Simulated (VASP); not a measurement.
# C: supercell bands unfolded

C, Fd-3m (no. 227), 16 atoms in the cell. PBE, bands of a supercell unfolded onto the primitive cell; PAW potentials C (PBE set).

## Input

INCAR.step1:
```
SYSTEM = C
  ALGO = Normal
  EDIFF = 1E-6
  ENCUT = 450
  GGA = PE
  ISMEAR = 0
  KPAR = 2
  LASPH = .True.
  LCHARG = .False.
  LREAL = .False.
  LWAVE = .False.
  NBANDS = 11
  NELM = 120
  PREC = Accurate
  SIGMA = 0.02
```

INCAR.step2, as INCAR.step1 but for:
```
- KPAR = 2
- LREAL = .False.
- LWAVE = .False.
- NBANDS = 11
+ LREAL = Auto
+ LWAVE = .True.
+ NBANDS = 46
+ NCORE = 4
```

INCAR.step3, as INCAR.step2 but for:
```
- LWAVE = .True.
- NCORE = 4
- NELM = 120
+ ISTART = 1
+ LKPROJ = .True.
+ LWAVE = .False.
+ NELM = 3
+ NPAR = 1
```

KPOINTS.step1:
```
k-points
0
Gamma
  8 8 8
```

KPOINTS.step2:
```
k-points
0
Gamma
  4 4 4
```

POSCAR.prim:
```
C
1.0
    0.0000000000      1.7833700000      1.7833700000
    1.7833700000      0.0000000000      1.7833700000
    1.7833700000      1.7833700000      0.0000000000
C
2
Direct
    0.7500000000      0.7500000000      0.7500000000
    0.5000000000      0.5000000000      0.5000000000
```

POSCAR.step1:
```
C
1.0
    0.0000000000      1.7833700000      1.7833700000
    1.7833700000      0.0000000000      1.7833700000
    1.7833700000      1.7833700000      0.0000000000
C
2
Direct
    0.7500000000      0.7500000000      0.7500000000
    0.5000000000      0.5000000000      0.5000000000
```

POSCAR.step2:
```
C
1.0
    0.0000000000      3.5667400000      3.5667400000
    3.5667400000      0.0000000000      3.5667400000
    3.5667400000      3.5667400000      0.0000000000
C
16
Direct
    0.3750000000      0.3750000000      0.3750000000
    0.3750000000      0.3750000000      0.8750000000
    0.3750000000      0.8750000000      0.3750000000
    0.3750000000      0.8750000000      0.8750000000
    0.8750000000      0.3750000000      0.3750000000
    0.8750000000      0.3750000000      0.8750000000
    0.8750000000      0.8750000000      0.3750000000
    0.8750000000      0.8750000000      0.8750000000
    0.2500000000      0.2500000000      0.2500000000
    0.2500000000      0.2500000000      0.7500000000
    0.2500000000      0.7500000000      0.2500000000
    0.2500000000      0.7500000000      0.7500000000
    0.7500000000      0.2500000000      0.2500000000
    0.7500000000      0.2500000000      0.7500000000
    0.7500000000      0.7500000000      0.2500000000
    0.7500000000      0.7500000000      0.7500000000
```

Commands (each step's output is kept before the next begins):
```
cat potpaw_PBE.64/C/POTCAR > POTCAR
cp INCAR.step1 INCAR
cp KPOINTS.step1 KPOINTS
cp POSCAR.step1 POSCAR
mpirun -np 4 vasp_std > vasp.out
rm WAVECAR CHG
cp INCAR.step2 INCAR
cp KPOINTS.step2 KPOINTS
cp POSCAR.step2 POSCAR
mpirun -np 4 vasp_std > vasp.out
cp INCAR.step3 INCAR
mpirun -np 1 vasp_std > vasp.out
```

## Result

- Gap after unfolding (eV): 4.13
- Smallest direct gap after unfolding (eV): 5.59
- Mean change of the direct gaps against the primitive cell (eV): 0.000

Levels next to the gap by k point of the primitive cell, with the weight of each level there (of the pseudo-orbitals, which aren't normalised, so it needn't be 1 for a state of one k point):

| k point | Highest filled (eV) | Weight | Lowest empty (eV) | Weight | Gap there in the primitive cell (eV) |
|---|---|---|---|---|---|
| (0, 0, 0) | 9.73 | 0.91 | 15.32 | 0.93 | 5.59 |
| (0.125, 0.125, 0) | 8.41 | 0.94 | 14.91 | 0.95 | 6.50 |
| (0.125, 0, 0) | 9.08 | 0.92 | 16.18 | 0.92 | 7.10 |
| (-0.125, 0.125, 0) | 8.97 | 0.92 | 16.48 | 0.92 | 7.51 |
| (0.25, 0.125, 0) | 7.70 | 0.94 | 15.57 | 0.95 | 7.87 |
| (0.25, 0.25, 0) | 5.61 | 0.93 | 14.18 | 0.98 | 8.57 |
| (-0.125, 0.25, 0.125) | 6.84 | 0.93 | 16.31 | 0.96 |  |
| (0.25, 0, 0) | 7.99 | 0.92 | 17.52 | 0.92 | 9.54 |
| (-0.375, -0.375, 0) | 3.99 | 0.93 | 13.86 | 1.01 |  |
| (-0.25, 0.125, 0) | 7.89 | 0.92 | 17.85 | 0.92 | 9.96 |
| (-0.25, -0.375, 0) | 4.88 | 0.93 | 14.91 | 0.99 |  |
| (0.375, 0.125, 0) | 6.53 | 0.94 | 16.74 | 0.96 | 10.21 |
| (-0.375, -0.5, 0) | 3.81 | 0.93 | 14.71 | 1.01 |  |
| (-0.375, 0, 0) | 7.20 | 0.92 | 18.12 | 0.93 |  |
| (-0.25, 0.25, 0) | 6.72 | 0.92 | 17.66 | 0.98 | 10.94 |
| (0.25, -0.5, 0) | 4.85 | 0.93 | 15.81 | 1.00 |  |
| (0.375, -0.375, 0) | 4.37 | 0.93 | 15.41 | 1.01 |  |
| (0.25, -0.375, 0) | 5.53 | 0.93 | 16.58 | 0.99 |  |
| (-0.5, -0.5, 0) | 3.43 | 0.93 | 14.49 | 1.02 | 11.06 |
| (-0.375, 0.125, 0) | 6.82 | 0.92 | 17.94 | 0.97 | 11.11 |

VASP 6.6.1 took 32 s on 4 cores (Intel Xeon Platinum 8488C (Sapphire Rapids)), a shared host.
